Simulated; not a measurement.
Relaxing titanium (omega (AlB2-type))

Level of theory: DFT, RPBE, plane waves (420 eV) with PAW, scalar-relativistic. The PAW files were generated under PBE, with cores re-solved for the functional.

k-point mesh 8×8×11, Fermi-Dirac smearing 0.1 eV, no spin polarisation. Cell and atoms relax.

Starting structure:

```xyz
3
Lattice="4.6383 0.0000 0.0000 -2.3191 4.0169 0.0000 0.0000 0.0000 2.8433" Properties=species:S:1:pos:R:3 pbc="T T T"
Ti    0.0000    0.0000    0.0000
Ti    0.0000    2.6779    1.4216
Ti    2.3191    1.3390    1.4216
```

Task: What cell does the relaxation end in?

Result: P6/mmm with a = 4.629 Å, c = 2.857 Å (c/a = 0.617); 17.67 Å³ per atom against 17.66 at the start (0.1 %).

Task: How much energy does the relaxation gain?

Result: 0.3 meV per atom.

Timing: the RPBE relaxation behind this (3 atoms in its input) took 6.9 s on 2 threads of Arm Neoverse V2. The host was shared with other jobs. The program was a development build.
